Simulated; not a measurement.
A relaxation of cell and atoms of AlN in the h-MgO structure with the program, at the level PBEsol. It starts from a guessed cell.

```yaml
crystal:
  lattice:
    - [3.0998302512, 0.0, 0.0]
    - [-1.5499151256, 2.684531745, 0.0]
    - [0.0, 0.0, 3.8745819]
  atoms:
    - { symbol: Al, position: [0.3333333333, 0.6666666667, 0.25] }
    - { symbol: Al, position: [0.6666666667, 0.3333333333, 0.75] }
    - { symbol: "N", position: [0.6666666667, 0.3333333333, 0.25] }
    - { symbol: "N", position: [0.3333333333, 0.6666666667, 0.75] }
kpoints:
  mp_grid: { grid: [9, 9, 6] }
hamiltonian:
  xc: pbesol
scf:
  occupations: { method: fermi_dirac, width: 0.03 }
relax:
  f_tol: 0.01
  cell: {}
  max_steps: 120
```

The output follows, shortened, with numbered blanks.
```
Pseudopotential: Al, paw, valence charge 3, recommended cutoff 420 eV (normal)
Pseudopotential: N, paw, valence charge 5, recommended cutoff 420 eV (normal)
Functional definition: PBEsol
Crystal: 4 atoms, lattice volume = 32.243 Å³
Basis set: ecut = 420 eV, 613 PW (Γ)
[1]
Symmetry: 24 space group operations
Space group: P63/mmc (ITA 194)
k-points: 48 of 486
preconditioner: auto → none  [insulator: Δε(μ)=4.285 eV  σ=0.030 eV  ℏωp=26.2 eV]
relax step 1: F+E_penalty+E_count = -1810.45539325 eV  P = +60.027 GPa  Ω = 32.243 Å³
--- Relaxed structure (8 steps of the walk, 8 accepted, 2 SCFs on fresh bases) ---
[2]
```

Question: Fill in the blanks. They hold the relaxed structure, the band count.

Answer:
```
[1]
Bands: 12, of which v1, the nominal top of the filled ones, is band 8 counted from 1 (7 counted from 0)
[2]
  F+E_penalty+E_count = -1811.55229352 eV
  cell:  # Å, volume = 39.0891 Å³
    - [3.301626, 0.000000, 0.000000]
    - [-1.650813, 2.859292, 0.000000]
    - [0.000000, 0.000000, 4.140658]
  atoms:
    - { symbol: Al, position: [0.333333, 0.666667, 0.250000] }
    - { symbol: Al, position: [0.666667, 0.333333, 0.750000] }
    - { symbol: N, position: [0.666667, 0.333333, 0.250000] }
    - { symbol: N, position: [0.333333, 0.666667, 0.750000] }
```
Only the leading digits can be foreseen; the rest is this run's record.

Command: `dft run input.yaml --threads 2 --pin off --max-ram 29491MiB --backend cpu --events-out ev --progress --plain --runs-dir out`. It took 6.7 s on 2 threads of AMD EPYC 7R13 Processor (Zen 3), with other jobs on the host, load about 1.5 per core; peak host memory 0.34 GiB.

These are computed values for a spin-unpolarised cell that may be hypothetical; none is a measurement.
